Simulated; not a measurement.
## AgPdS₂: relaxation

input.yaml:

```yaml
crystal:
  lattice:
    - [2.877261, 0.0, 0.0]
    - [0.0, 3.734907, 0.0]
    - [0.0, 0.0, 6.340119]
  atoms:
    - { symbol: S, position: [0.5, 0.5, 0.779] }
    - { symbol: Pd, position: [0.5, 0.0, 0.539] }
    - { symbol: Ag, position: [0.0, 0.5, 0.462] }
    - { symbol: S, position: [0.0, 0.0, 0.22] }
  symmetry: { tolerance: 0.0003 }
kpoints:
  mp_grid: { grid: [9, 7, 4], shift: [0, 0, 0] }
magnetization:
  spin_polarized: false
scf:
  occupations: { method: fermi_dirac }
  lower_state_search: "off"
hamiltonian:
  pseudopotentials: { kind: paw }
  xc: r2scan
basis:
  ecutwfc: 500
  fft_grid_basis: typed
relax:
  max_steps: 40
  f_tol: 0.03
output:
  forces: true
  stress: true
  eigenvalues: true
  bader: true
  populations: true
  elf: true
  write_potential: true
  volumetric_format: npy
  dos:
    e_range: [-12, 8]
    de: 0.05
    projected: { site_lists: { Ag: [Ag], Pd: [Pd], S: [S] } }
checkpoint:
  read: saved_state
```

Run with:

```bash
dft run input.yaml --threads 2 --pin off --max-ram 2560MiB --backend cpu --events-out ev --progress --plain --runs-dir out
```

Origin of the cell: a known structure type with other elements, at an estimated volume, so it need not be a known compound.

The smearing width isn't typed, so it takes its default of 0.1 eV.

The saved state is a converged single point of the same cell.

Steps:

| step | ΔF (meV/atom) | max force component (eV/Å) | SCF iterations | step was |
| --- | --- | --- | --- | --- |
| 1 | 0.0 | 3.489 | 7 | accepted |
| 2 | -256.7 | 3.070 | 7 | accepted |
| 3 | -483.6 | 1.742 | 8 | accepted |
| 4 | -572.6 | 0.638 | 8 | accepted |
| 5 | -579.6 | 0.246 | 6 | accepted |
| 6 | -581.0 | 0.054 | 6 | accepted |
| 7 | -581.1 | 0.001 | 6 | accepted |

The starting structure.

Space group Pmm2 (No. 25); the run's cell has a = 2.877 Å, b = 3.735 Å, c = 6.340 Å, α = 90.00°, β = 90.00°, γ = 90.00°. Shortest distances: Ag–Pd 2.41 Å, Pd–S 2.41 Å, Ag–S 2.42 Å, S–S 2.88 Å, Pd–Pd 2.88 Å, Ag–Ag 2.88 Å.

The relaxed structure.

Space group Pmm2 (No. 25); the run's cell has a = 2.877 Å, b = 3.735 Å, c = 6.340 Å, α = 90.00°, β = 90.00°, γ = 90.00°. Shortest distances: Pd–S 2.25 Å, Ag–S 2.37 Å, Ag–Pd 2.77 Å, S–S 2.88 Å, Pd–Pd 2.88 Å, Ag–Ag 2.88 Å.

```xyz
4
Lattice="2.8773 0.0000 0.0000 0.0000 3.7349 0.0000 0.0000 0.0000 6.3401" Properties=species:S:1:pos:R:3 pbc="T T T"
S     1.4386    1.8675    5.2008
Pd    1.4386    0.0000    3.9528
Ag    0.0000    1.8675    2.4925
S     0.0000    0.0000    1.0341
```

* Free energy lowered by: 581.1 meV/atom
* Final pressure: 6.53 GPa
* Relaxation steps listed: 7

Caveats: no moments, though an odd count or open d shells may carry them; the SCF threshold is looser than advised for a stress; the relaxation held the start's symmetry, so the end may be a saddle point.

The run took 84 s on 2 threads of INTEL(R) XEON(R) PLATINUM 8581C CPU @ 2.10GHz (Emerald Rapids), with other jobs on the host, peak memory 0.64 GiB, from a saved density.
